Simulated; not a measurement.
The cell is GeClI (Janus 1T monolayer); cell and atoms were relaxed with r2SCAN. The sheet's in-plane cell has a = 4.106 Å, b = 4.106 Å (γ = 120.0°), and its outermost atoms lie 3.16 Å apart along the normal. Ge has 3 Cl at 2.72 Å and 3 I at 2.99 Å; Cl has 3 Ge at 2.72 Å; I has 3 Ge at 2.99 Å.

```
Ge Cl I
1.0
     4.10605    0.00000    0.00000
    -2.05302    3.55594    0.00000
     0.00000    0.00000   29.53926
Ge Cl I
1 1 1
Direct
  0.00000 0.00000 0.31020
  0.33333 0.66667 0.35539
  0.66667 0.33333 0.24844
```
Periodic in the plane only; c spans the vacuum.

3 runs of the program on this cell differ in the functional (and in the settings that go with it). Levels are in eV from each run's valence top; v1 is the last filled band, c1 the first empty one.

Run A, mean stress -0.1 N/m (compression positive):
```tsv
point	v2	v1	c1	c2
Γ	-0.50	-0.50	3.41	4.23
M	-1.11	-0.77	4.23	5.19
K	-1.42	-0.08	4.74	5.34
K–Γ (0.56)	-1.03	0.00	4.09	4.60
```

Run B, mean stress -1.7 N/m (compression positive):
```tsv
point	v2	v1	c1	c2
Γ	-0.33	-0.33	2.44	3.40
M	-0.89	-0.75	3.29	4.30
K	-1.17	-0.08	3.84	4.43
K–Γ (0.56)	-0.83	0.00	3.21	3.69
```

Run C, mean stress 0.0 N/m (compression positive):
```tsv
point	v2	v1	c1	c2
Γ	-0.48	-0.48	2.88	3.66
M	-1.05	-0.73	3.67	4.59
K	-1.35	-0.07	4.17	4.74
K–Γ (0.56)	-0.98	0.00	3.53	4.03
```

Problem. Match the runs to LDA, r2SCAN, r2SCANh.

Solution. A is r2SCANh, B is LDA, C is r2SCAN. In order of the gap: LDA 2.44, r2SCAN 2.88, r2SCANh 3.41 eV.

The calculation is spin-unpolarised, and the structure need not be a phase that has been made.

Spin-orbit coupling is left out, which matters wherever the heavy atoms make up the band edges.

The stress of a hybrid is loosely converged in these runs.

Where an edge lies off the special points, it is a point of the mesh or the k point where a search put PBE's edge or least direct gap, reused for the other functionals, whose own edges may lie a little apart.

The meshes of the hybrids are coarse, so their gaps aren't converged to the digits shown.

Wall times with 3 atoms in the input: LDA single point, 4.9 s; PBE band structure, 7.4 s; r2SCAN single point, 13 s; r2SCAN relaxation, 24 s; PBE relaxation, 36 s; r2SCANh single point, 2.8 min. They ran on 4 threads of Arm Neoverse V2. Launch command: `dft run input.yaml --threads 4 --pin off --max-ram 5529MiB --backend cpu --events-out ev --progress --plain --runs-dir out`. Each time covers all that its run computed. The hosts were shared with other jobs. The program was a development build.
